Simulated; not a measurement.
MgSe in the CsCl structure, relaxed with r2SCAN, was run under altered settings. All numbers are computed, without spin polarisation but where a row says otherwise.

```yaml
crystal:
  lattice:
    - [3.42987, 0.00000, 0.00000]
    - [0.00000, 3.42987, 0.00000]
    - [0.00000, 0.00000, 3.42987]
  atoms:
    - { symbol: Mg, position: [0.00000, 0.00000, 0.00000] }
    - { symbol: Se, position: [0.50000, 0.50000, 0.50000] }
```

The base run's other keys:
```yaml
kpoints:
  mp_grid: { grid: [4, 4, 4] }
hamiltonian:
  xc: hse06
scf:
  occupations: { method: fermi_dirac, width: 0.02 }
  n_extra_bands: 4
```

It takes 17 iterations with 751 plane waves at 420 eV and 10 k points, and leaves a mean stress of +0.09 GPa. The gap over this mesh is 0.465 eV. It ran on 4 threads of Arm Neoverse V1 (shared host).

Outcomes, with energy and stress as changes against the base:

| setting | outcome | ΔF (meV/atom) | Δ mean stress (GPa) | gap on the mesh (eV) | iterations | wall time |
| --- | --- | --- | --- | --- | --- | --- |
| PBE hybrid, exx coeff 0.4, omega 0.2078 1/Å | converged | – | -0.8 | 0.568 | 22 | 5.1 s |
| PBE hybrid, exx coeff 0.3, omega 0.1 1/Å | converged | – | -0.5 | 0.708 | 21 | 5 s |
| PBE hybrid, exx coeff 1.0, omega 0.2078 1/Å | converged | – | -2.4 | 1.318 | 36 | 6.5 s |
| hamiltonian.xc: hiss | refused | – | – | – | – | 0.71 s |
| scf.convergence.dr2_threshold: 0.0001 | converged, warned | 0.0 | 0.0 | 0.465 | 19 | 4.6 s |

A dash marks a value that wasn't obtained or can't be compared. Stress is positive in compression. The base took 4.5 s.

- PBE hybrid, exx coeff 0.4, omega 0.2078 1/Å. That is 40 % exact exchange, screened with ω = 0.2078 1/Å, against HSE06's 25 % screened at 0.208 1/Å. The mean stress moves by -0.8 GPa and the gap on the mesh by +0.103 eV (to 0.568). Totals of different functionals aren't comparable.
- PBE hybrid, exx coeff 0.3, omega 0.1 1/Å. That is 30 % exact exchange, screened with ω = 0.1 1/Å, against HSE06's 25 % screened at 0.208 1/Å. The mean stress moves by -0.5 GPa and the gap on the mesh by +0.243 eV (to 0.708). Totals of different functionals aren't comparable. The program warns that on this mesh the truncation of the exchange isn't bounded, so part of the change can be an error of the mesh.
- PBE hybrid, exx coeff 1.0, omega 0.2078 1/Å. That is 100 % exact exchange, screened with ω = 0.2078 1/Å, against HSE06's 25 % screened at 0.208 1/Å. The mean stress moves by -2.4 GPa and the gap on the mesh by +0.853 eV (to 1.318). Totals of different functionals aren't comparable.
- hamiltonian.xc: hiss. The input is refused before any iteration. Error: inconsistent input (scf.exx.singularity, hamiltonian.xc): left to auto with a screened hybrid — auto would keep the own limit of the kernel of several ranges that all end (none), and with it the interaction's periodic images, which move energies and levels by what the mesh and the cell leave; type `singularity […]
- scf.convergence.dr2_threshold: 0.0001. It converges in 19 iterations against the base's 17. Even so loose a threshold leaves the results unchanged here, which can't be counted on. Warned: force scf threshold loose.

Within 1 meV an atom, 0.1 GPa and 0.005 eV of the base stay: scf.convergence.dr2_threshold: 0.0001.

Spin-orbit coupling is left out.

The meshes of the hybrids are coarse, so their gaps aren't converged to the digits shown.
